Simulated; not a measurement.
Computed with an electronic-structure code, DFT PBE, scalar-relativistic, plane waves, PAW. Cutoff 420 eV, Γ-centred meshes of about 0.25 Å⁻¹ or finer for metals and 0.3 Å⁻¹ for insulators (2π included), Gaussian smearing. No spin polarisation.

These are static total energies at zero pressure.

Two relaxed structures of La₂Ta:

A.

Space group P-6m2 (No. 187). a = 5.356 Å, b = 5.356 Å, c = 3.398 Å, α = 90.00°, β = 90.00°, γ = 120.00°
```csv
atom,site,symmetry,x,y,z
La,1b,-6m2,0.0000,0.0000,0.5000
La,1c,-6m2,0.3333,0.6667,0.0000
Ta,1f,-6m2,0.6667,0.3333,0.5000
```

B.

Space group P6/mmm (No. 191). a = 5.461 Å, b = 5.461 Å, c = 3.154 Å, α = 90.00°, β = 90.00°, γ = 120.00°
| atom | site | symmetry | x | y | z |
| --- | --- | --- | --- | --- | --- |
| La | 2d | -6m2 | 0.3333 | 0.6667 | 0.5000 |
| Ta | 1a | 6/mmm | 0.0000 | 0.0000 | 0.0000 |

Problem. Which placement of the atoms is lower in energy, and by how much?

Solution. They are level within the accuracy (3 meV/atom apart, with A the lower in these runs). The two share one framework of sites and differ in which element sits where. A has space group P-6m2 (No. 187), 28.1 Å³/atom and no gap on its mesh; B has space group P6/mmm (No. 191), 27.2 Å³/atom and no gap. Counting all near atoms (those within 1.25 times the shortest distance at each site; a plus sign parts nearer from farther groups; a slash parts the counts of unlike sites), A has La 11/14, Ta 11 and B has La 5+6, Ta 2+12. Even the lower one lies +0.53 eV/atom against the reference forms of the elements (uncorrected), so neither is stable at this level. In A, La on its first site is surrounded by 3 Ta at 3.09 Å and 8 La at 3.40–3.53 Å; La on its second site is surrounded by 8 La at 3.40–3.53 Å and 6 Ta at 3.53 Å; around Ta lie 3 La at 3.09 Å, 2 Ta at 3.40 Å and 6 La at 3.53 Å. In B, around La lie 5 La at 3.15 Å, 6 Ta at 3.53 Å and 6 La at 4.46 Å; Ta has 2 Ta at 3.15 Å and 12 La at 3.53 Å. Both come from trial cells of a structure search, whose lowest cell (C2/m, 30.3 Å³/atom) lies 234 meV/atom below the lower of the two.

The k mesh leaves some 4 meV/atom of noise in the energy of each metallic cell. Spin–orbit coupling, which can matter for Ta, is left out. A magnetic state wasn't ruled out in cells without spin, among them P-6m2, P6/mmm. With atoms moved at random, A came back. B had no clear such test and can be a saddle point.

Time and hardware: 3 of the runs behind this (PBE cell relaxation; inputs of 3 to 6 atoms) took 25 s to 7.6 min of wall time each, on one thread of Arm Neoverse V1. Launch command: `dft run input.yaml --threads 1 --pin off --max-ram 2560MiB --backend cpu --events-out ev --progress --plain --runs-dir out`. The hosts were shared, and the program was a development build.
